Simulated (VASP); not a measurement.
## AlN: G0W0 gap of a sheet against vacuum

Wanted: the quasiparticle gap of a sheet of AlN, and how far the repeats disturb it.

Calculated with VASP 6.6.1; PBE; plane waves and PAW (Al, N), in the first sound run; inputs show where later runs differ.

## Step 1: The starting structure

The cell holds 2 atoms: 1 Al and 1 N. Its edges and angles: a = 2.919 Å, b = 2.919 Å, c = 8.000 Å, α = 90.0°, β = 90.0°, γ = 120.0°. Vacuum lies along c.

As a file:

```xyz
2
Lattice="2.9193 0.0000 0.0000 -1.4596 2.5282 0.0000 0.0000 0.0000 8.0000" Properties=species:S:1:pos:R:3
Al    0.0000    1.6854    3.8000
N     1.4596    0.8427    4.2000
```

## Step 2: Relaxation

The atoms are relaxed first inside the given cell, which is kept (ISIF = 2), since band edges depend on the positions.

Input file INCAR:

```
SYSTEM = AlN
PREC = Accurate
ENCUT = 520
EDIFF = 1E-06
NELM = 100
ISMEAR = 0
SIGMA = 0.05
LREAL = .FALSE.
ALGO = Normal
GGA = PE
NBANDS = 10
LWAVE = .FALSE.
LCHARG = .FALSE.
KPAR = 8
IBRION = 2
NSW = 60
ISIF = 2
EDIFFG = -0.01
```

Input file POSCAR:

```
AlN
1.0
    2.9192576153      0.0000000000      0.0000000000
   -1.4596288076      2.5281512550      0.0000000000
    0.0000000000      0.0000000000      8.0000000000
Al N
1 1
Direct
    0.3333333333      0.6666666667      0.4750000000
    0.6666666667      0.3333333333      0.5250000000
```

Input file KPOINTS:

```
Automatic mesh
0
Gamma
8 8 1
0 0 0
```

PAW data sets: Al and N (PBE family, release 64).

On the command line:

```bash
mpirun -np 8 vasp_std
```

Output:

```text
[banner, memory and clock lines left out]
running    8 mpi-ranks, on    1 nodes
 distrk:  each k-point on    1 cores,    8 groups
 distr:  one band on    1 cores,    1 groups

 POSCAR found type information on POSCAR AlN
 POSCAR found :  2 types and       2 ions
|                                                                             |
|           W    W    AA    RRRRR   N    N  II  N    N   GGGG   !!!           |
|           W    W   A  A   R    R  NN   N  II  NN   N  G    G  !!!           |
|           W    W  A    A  R    R  N N  N  II  N N  N  G       !!!           |
|           W WW W  AAAAAA  RRRRR   N  N N  II  N  N N  G  GGG   !            |
|           WW  WW  A    A  R   R   N   NN  II  N   NN  G    G                |
|           W    W  A    A  R    R  N    N  II  N    N   GGGG   !!!           |
|                                                                             |
|     For optimal performance we recommend to set                             |
|       NCORE = 2 up to number-of-cores-per-socket                            |
|     NCORE specifies how many cores store one orbital (NPAR=cpu/NCORE).      |
|     This setting can greatly improve the performance of VASP for DFT.       |
|     The default, NCORE=1 might be grossly inefficient on modern             |
|     multi-core architectures or massively parallel machines. Do your        |
|     Unfortunately you need to use the default for GW and RPA                |
|     calculations (for HF NCORE is supported but not extensively tested      |
|     yet).                                                                   |
|                                                                             |

 LDA part: xc-table for (Slater+PW92), standard interpolation
 POSCAR, INCAR and KPOINTS ok, starting setup
 FFT: planning ... GRIDC
 FFT: planning ... GRID_SOFT
 FFT: planning ... GRID
 WAVECAR not read
 entering main loop
       N       E                     dE             d eps       ncg     rms          rms(c)
DAV:   1     0.343832579816E+02    0.34383E+02   -0.35750E+03   200   0.628E+02
DAV:   2    -0.142654186641E+02   -0.48649E+02   -0.46560E+02   268   0.131E+02
DAV:   3    -0.177091903248E+02   -0.34438E+01   -0.34396E+01   250   0.424E+01
DAV:   4    -0.177353592901E+02   -0.26169E-01   -0.26168E-01   292   0.440E+00
DAV:   5    -0.177355397863E+02   -0.18050E-03   -0.18049E-03   266   0.316E-01    0.108E+01
DAV:   6    -0.133892950501E+02    0.43462E+01   -0.22107E+01   248   0.238E+01    0.393E+00
DAV:   7    -0.132077487623E+02    0.18155E+00   -0.23973E-01   252   0.360E+00    0.245E+00
DAV:   8    -0.130469390083E+02    0.16081E+00   -0.20233E-01   242   0.276E+00    0.338E-01
DAV:   9    -0.130351649300E+02    0.11774E-01   -0.15171E-02   262   0.619E-01    0.339E-01
DAV:  10    -0.130322643083E+02    0.29006E-02   -0.11684E-02   226   0.499E-01    0.266E-01
DAV:  11    -0.130322802339E+02   -0.15926E-04   -0.15443E-03   260   0.200E-01    0.138E-01
DAV:  12    -0.130354502935E+02   -0.31701E-02   -0.10588E-03   208   0.198E-01    0.268E-02
DAV:  13    -0.130355808646E+02   -0.13057E-03   -0.65408E-05   218   0.570E-02    0.180E-02
DAV:  14    -0.130356252285E+02   -0.44364E-04   -0.43398E-05   216   0.321E-02    0.739E-03
DAV:  15    -0.130356271574E+02   -0.19289E-05   -0.99213E-07   236   0.583E-03    0.384E-03
DAV:  16    -0.130356301768E+02   -0.30194E-05   -0.13975E-06   216   0.598E-03    0.153E-03
DAV:  17    -0.130356304594E+02   -0.28257E-06   -0.79611E-08   212   0.143E-03
   1 F= -.13035630E+02 E0= -.13035630E+02  d E =-.130356E+02
 curvature:   0.00 expect dE= 0.000E+00 dE for cont linesearch  0.000E+00
 trial: gam= 0.00000 g(F)=  0.186E+00 g(S)=  0.000E+00 ort = 0.000E+00 (trialstep = 0.100E+01)
 search vector abs. value=  0.186E+00
 bond charge predicted
       N       E                     dE             d eps       ncg     rms          rms(c)
DAV:   1    -0.131930971000E+02   -0.15747E+00   -0.17298E+01   202   0.321E+01    0.813E-01
DAV:   2    -0.131844921863E+02    0.86049E-02   -0.16981E-01   252   0.324E+00    0.436E-01
DAV:   3    -0.131787684562E+02    0.57237E-02   -0.22177E-02   248   0.104E+00    0.163E-01
DAV:   4    -0.131787017358E+02    0.66720E-04   -0.26239E-03   232   0.347E-01    0.720E-02
DAV:   5    -0.131787304677E+02   -0.28732E-04   -0.38613E-04   242   0.132E-01    0.279E-02
DAV:   6    -0.131787705734E+02   -0.40106E-04   -0.47637E-05   220   0.490E-02    0.153E-02
DAV:   7    -0.131788235111E+02   -0.52938E-04   -0.34206E-05   206   0.291E-02    0.820E-03
DAV:   8    -0.131788420198E+02   -0.18509E-04   -0.24403E-06   220   0.980E-03    0.357E-03
DAV:   9    -0.131788493525E+02   -0.73327E-05   -0.16824E-06   228   0.701E-03    0.131E-03
DAV:  10    -0.131788510608E+02   -0.17083E-05   -0.21389E-07   228   0.292E-03    0.982E-04
DAV:  11    -0.131788511876E+02   -0.12681E-06   -0.15038E-08   250   0.859E-04
   2 F= -.13178851E+02 E0= -.13178851E+02  d E =-.143221E+00
[...]
3 F= -.13264664E+02 E0= -.13264664E+02  d E =-.229033E+00
[...]
4 F= -.13275064E+02 E0= -.13275064E+02  d E =-.239434E+00
 curvature:  -1.64 expect dE=-0.297E-03 dE for cont linesearch -0.297E-03
 ZBRENT: extrapolating
 opt :   2.9908  next Energy=   -13.275427 (dE=-0.240E+00)
 bond charge predicted
       N       E                     dE             d eps       ncg     rms          rms(c)
DAV:   1    -0.132757803255E+02   -0.71650E-03   -0.30716E-01   206   0.429E+00    0.776E-02
DAV:   2    -0.132755606369E+02    0.21969E-03   -0.24478E-03   246   0.381E-01    0.543E-02
DAV:   3    -0.132754206269E+02    0.14001E-03   -0.53653E-04   248   0.154E-01    0.172E-02
DAV:   4    -0.132754268485E+02   -0.62216E-05   -0.49081E-05   206   0.497E-02    0.593E-03
DAV:   5    -0.132754319464E+02   -0.50979E-05   -0.31311E-06   214   0.961E-03    0.287E-03
DAV:   6    -0.132754370161E+02   -0.50696E-05   -0.22074E-06   218   0.639E-03    0.146E-03
DAV:   7    -0.132754387730E+02   -0.17569E-05   -0.35694E-07   238   0.259E-03    0.369E-04
DAV:   8    -0.132754388663E+02   -0.93285E-07   -0.18619E-08   212   0.798E-04
   5 F= -.13275439E+02 E0= -.13275439E+02  d E =-.239808E+00
 curvature:  -2.01 expect dE=-0.295E-06 dE for cont linesearch -0.295E-06
 trial: gam= 0.00000 g(F)=  0.147E-06 g(S)=  0.000E+00 ort =-0.165E-03 (trialstep = 0.140E+01)
 search vector abs. value=  0.147E-06
 reached required accuracy - stopping structural energy minimisation
```

It took 21 s on 8 MPI ranks of Intel Xeon Platinum 8259CL at 2.50GHz (Skylake/Cascade Lake), shared host; peak memory 1.5 GiB; 2.6 min of CPU time.

Lines that name or quote the potential files are left out of all logs, and their timing lines are given in words.

From OUTCAR (step 2):

```text
ion  position               nearest neighbor table
   1  0.333  0.667  0.475-   2 1.73   2 1.73   2 1.73
   2  0.667  0.333  0.525-   1 1.73   1 1.73   1 1.73

  LATTYP: Found a hexagonal cell.
 ALAT       =     2.9192576153
 C/A-ratio  =     2.7404227561

 Subroutine GETGRP returns: Found  6 space group operations
 (whereof  6 operations were pure point group operations)

The static configuration has the point symmetry C_3v.

 Found     10 irreducible k-points:

   k-points           NKPTS =     10   k-points in BZ     NKDIM =     10   number of bands    NBANDS=     10

   dimension x,y,z NGX =    24 NGY =   24 NGZ =   60
   dimension x,y,z NGXF=    48 NGYF=   48 NGZF=  120

   ENCUT  =  520.0 eV  38.22 Ry    6.18 a.u.   5.43  5.43 14.87*2*pi/ulx,y,z

   NELECT =       8.0000    total number of electrons

 k-points in reciprocal lattice and weights: Automatic mesh
   0.00000000  0.00000000  0.00000000       0.016
   0.12500000 -0.00000000  0.00000000       0.094
   0.25000000 -0.00000000  0.00000000       0.094
   0.37500000 -0.00000000  0.00000000       0.094
   0.50000000 -0.00000000  0.00000000       0.047
   0.12500000  0.12500000  0.00000000       0.094
   0.25000000  0.12500000  0.00000000       0.188
   0.37500000  0.12500000  0.00000000       0.188
   0.25000000  0.25000000  0.00000000       0.094
   0.37500000  0.25000000  0.00000000       0.094

 average (electrostatic) potential at core
       1 -78.3067       2 -66.8887

 E-fermi :  -1.2793

 k-point     1 :       0.0000    0.0000    0.0000
  band No.  band energies     occupation
      1     -15.7185      2.00000
      2      -4.1753      2.00000
      3      -1.9272      2.00000
      4      -1.9272      2.00000
      5       1.6310      0.00000
      6       4.8405      0.00000
      7       5.2888      0.00000
      8      10.2704      0.00000
      9      10.8492      0.00000
    ...

 k-point     2 :       0.1250   -0.0000    0.0000
  band No.  band energies     occupation
      1     -15.5077      2.00000
      2      -3.9286      2.00000
      3      -2.7357      2.00000
      4      -2.0451      2.00000
      5       2.0977      0.00000
      6       5.0088      0.00000
      7       5.7738      0.00000
      8      10.3376      0.00000
      9      10.5770      0.00000
    ...

 k-point     3 :       0.2500   -0.0000    0.0000
  band No.  band energies     occupation
      1     -14.9369      2.00000
      2      -4.3744      2.00000
      3      -3.2414      2.00000
      4      -2.3112      2.00000
      5       3.2330      0.00000
      6       5.2836      0.00000
      7       6.8591      0.00000
      8       9.3201      0.00000
      9       9.8285      0.00000
    ...

  Total        9.1423837      9.1423837      0.0248442      0.0000000      0.0000000      0.0000000
  in kB      248.0873187    248.0873186      0.6741706      0.0000000      0.0000000      0.0000000
  external PRESSURE =     165.6162693 kB  Pullay stress =       0.0000000 kB

  energy-cutoff  :      520.00
  volume of cell :       59.04
      direct lattice vectors                 reciprocal lattice vectors
     2.919257615  0.000000000  0.000000000     0.342552845  0.197772977  0.000000000
    -1.459628808  2.528151255  0.000000000     0.000000000  0.395545954  0.000000000
     0.000000000  0.000000000  8.000000000     0.000000000  0.000000000  0.125000000

 POSITION                                       TOTAL-FORCE (eV/Angst)
 -----------------------------------------------------------------------------------
     -0.00000      1.68543      4.00025         0.000000     -0.000000     -0.001235
      1.45963      0.84272      3.99975        -0.000000      0.000000      0.001235
 -----------------------------------------------------------------------------------
    total drift:                               -0.000000      0.000000      0.000025

  FREE ENERGIE OF THE ION-ELECTRON SYSTEM (eV)
  ---------------------------------------------------
  free  energy   TOTEN  =       -13.2754388663 eV

  energy  without entropy=      -13.2754388663  energy(sigma->0) =      -13.27543887

 reached required accuracy - stopping structural energy minimisation

[... 3 further parts left out ...]
```

The run keeps the 6 symmetry operations of its start, so it cannot find a distortion of lower symmetry.

Step by step:

```
step  energy less that of the first step (eV)  largest force (eV/Å)
   1                                   0.0000                1.3879
   2                                  -0.1432                0.7840
   3                                  -0.2290                0.2361
   4                                  -0.2394                0.0433
   5                                  -0.2398                0.0012
```

The atoms that moved most (Å):

```
atom     dx     dy      dz  length
 Al1  0.000  0.000   0.200   0.200
  N2  0.000  0.000  -0.200   0.200
```

Final coordinates:

```xyz
2
Lattice="2.9193 0.0000 0.0000 -1.4596 2.5282 0.0000 0.0000 0.0000 8.0000" Properties=species:S:1:pos:R:3
Al    0.0000    1.6854    4.0002
N     1.4596    0.8427    3.9998
```

This step gave:

```yaml
free_energy_toten: -13.28 eV
fermi_energy: -1.279 eV
```

At PBE, with these data sets, the largest force is down to 0.0012 eV/Å. The lattice constant was typed and isn't relaxed: the sheet is compressed, by 19.8 N/m.

[end of part 1 of 5]

[Lines on the potential files, build, host, timing and source positions are cut from VASP's logs without a mark.]

[Logs are printed without paths, hosts, clocks, repeated set-up lines and the standing remarks that a program may print on its own settings, such as how far it seeks lower states.]

[Hosts, paths, dates, database ids (printed as entryN), source tags and the programs' standing remarks are cut or masked in the printed files.]

[Pressures printed for these runs are not shown converged in the cutoff: they can be off by several GPa and have the wrong sign.]

[In band tables of VASP the shares of atoms and orbitals are scaled to a sum of 1 inside the atoms' spheres.]
